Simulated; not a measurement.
Structure: a 10-atom cell of AlGaO3 built on β-Ga2O3 (relaxed group Cm), at its r2SCAN minimum. The symmetry is Cm (No. 8, monoclinic); a = 12.056 Å, b = 2.972 Å, c = 5.710 Å, β = 103.8° in the conventional setting, 9.94 Å³ an atom. Ga has 6 O at 1.92–2.04 Å; Al has 6 O at 1.85–2.03 Å; Ga has 4 O at 1.82–1.86 Å; Al has 4 O at 1.77–1.81 Å; O has 2 Al at 1.78 Å and 1 Ga at 1.96 Å; O has 2 Ga at 1.82 Å and 1 Al at 1.85 Å; O has 3 Ga at 1.86–2.04 Å and 1 Al at 1.93 Å; O has 3 Al at 1.81–2.03 Å and 1 Ga at 2.03 Å (further sites aren't listed).

The questions ask for values computed with an electronic-structure code on this geometry. (Calculated; non-magnetic; the phase may be known or hypothetical.)

Given (8×8×6 mesh): PBE gives an indirect gap of 3.28 eV, from M₂–D (0.20 of the way from M₂) to Γ; the least direct gap is 3.43 eV at Γ.

Question: What does PBE+SOC give for the gap (8×8×6 mesh)?

Answer: The PBE+SOC gap is indirect, 3.28 eV (k = (0.448, -0.458, -1/2) to Γ), below the direct gap of 3.43 eV at Γ. The gap differs by 0.00 eV from PBE's.

Question: Estimate the gap with HSE06 on 6×6×4.

Answer: With HSE06 the valence top lies at k = (0.448, -0.458, -1/2) and the conduction bottom at Γ, 5.10 eV higher; the smallest vertical gap, at Γ, is 5.26 eV. The gap differs by +1.82 eV from PBE's.

Question: How does the gap change from PBE to PBE0 (6×6×4)?

Answer: With PBE0 the valence top lies at k = (0.448, -0.458, -1/2) and the conduction bottom at Γ, 5.84 eV higher; the smallest vertical gap, at Γ, is 5.99 eV. The gap differs by +2.56 eV from PBE's.

Question: How strongly does the crystal screen a field with clamped ions (r2SCAN)?

Answer: The electronic dielectric tensor ε∞ is 3.30, 3.39 and 3.35 along x, y and z. Born charges, averaged over directions: Ga +2.85 to +3.19, Al +2.79 to +3.06, O -2.07 to -1.91 e.

Only the levels marked +SOC include spin-orbit coupling.

Where an edge lies off the special points, it is a point of the mesh or the k point where a search put PBE's edge or least direct gap, reused for the other functionals, whose own edges may lie a little apart; PBE's own value is read along its path and can be a few hundredths of an eV high.

Coordinates of k points refer to the reciprocal vectors of the primitive cell of the runs.

The meshes of the hybrids are coarse, so their gaps aren't converged to the digits shown.

Cost: 7 timed runs behind this (inputs of 10 atoms) took 5.2 s to 2.8 min of wall time each (median 36 s), on 4 threads of AMD EPYC 9R45 (Zen 5). For example: PBE band structure, 5.2 s; PBE relaxation, 23 s; r2SCAN relaxation, 36 s; PBE0 single point, 2.4 min; HSE06 single point, 2.4 min. Launch command: `dft run input.yaml --threads 4 --pin off --max-ram 6451MiB --backend cpu --events-out ev --progress --plain --runs-dir out`. The times give a sense of scale, and aren't a controlled comparison. The hosts were shared with other jobs. The program was a development build.
